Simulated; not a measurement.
Level of theory: DFT PBE, scalar-relativistic, plane waves, PAW. All cells share a 420 eV cutoff and Γ-centred k meshes spaced at most about 0.3 Å⁻¹ (about 0.25 or finer for metals, 2π included). No spin polarisation in the final relaxations.

These are static total energies at zero pressure. All come from trial cells, and lower structures may exist.

Task: Which of these relaxed structures of B₂C₃ is the lowest in energy?
1. Space group P-3m1 (No. 164), trigonal, a = 2.603 Å, c = 5.230 Å. B is surrounded by 1 C at 1.59 Å and 3 C at 1.69 Å; C on a site of symmetry 3m is surrounded by 3 C at 1.59 Å and 1 B at 1.59 Å; around C on a site of symmetry -3m lie 6 B at 1.69 Å.
2. Space group R32 (No. 155), trigonal, a = 5.453 Å, c = 3.956 Å. B is surrounded by 3 C at 1.66 Å and 2 B at 1.95–2.00 Å; around C lie 2 C at 1.59 Å and 2 B at 1.66 Å.
3. Space group P4/mbm (No. 127), tetragonal, a = 5.171 Å, c = 2.813 Å. Around B lie 2 C at 1.56 Å and 2 C at 1.88 Å; around C on a site of symmetry 4/m lie 4 B at 1.88 Å; C on a site of symmetry m2m is surrounded by 1 C at 1.38 Å and 2 B at 1.56 Å.

Result: 1. It has space group P-3m1 (No. 164); the next, 2, with space group R32 (No. 155), lies 0.75 eV/atom higher. Counting C atoms around B (those within 1.25 times the shortest such distance or 1.15 times the sum of covalent radii, 1.27 where that leaves under three), the lowest has B 4 and the next has B 3. The lowest holds C–C nets (shortest 1.59 Å); the next holds B–B chains (shortest 1.95 Å) and C–C chains (shortest 1.59 Å). Even the lowest lies +0.37 eV/atom against the elements.

With atoms moved at random, P-3m1 came back. Other cells relaxed within their symmetry can be saddle points. Some candidate types were left out of the draw beforehand, so a known form may be missing.

Time and hardware: 3 of the runs behind this (PBE cell relaxation; inputs of 5 to 10 atoms) needed 73 s to 7.2 min of wall time each, on one thread of Intel Xeon at 2.5 GHz (Skylake/Cascade Lake). Launch command: `dft run input.yaml --threads 1 --pin off --max-ram 2560MiB --backend cpu --events-out ev --progress --plain --runs-dir out`. The hosts were shared with other jobs. The program was a development build.
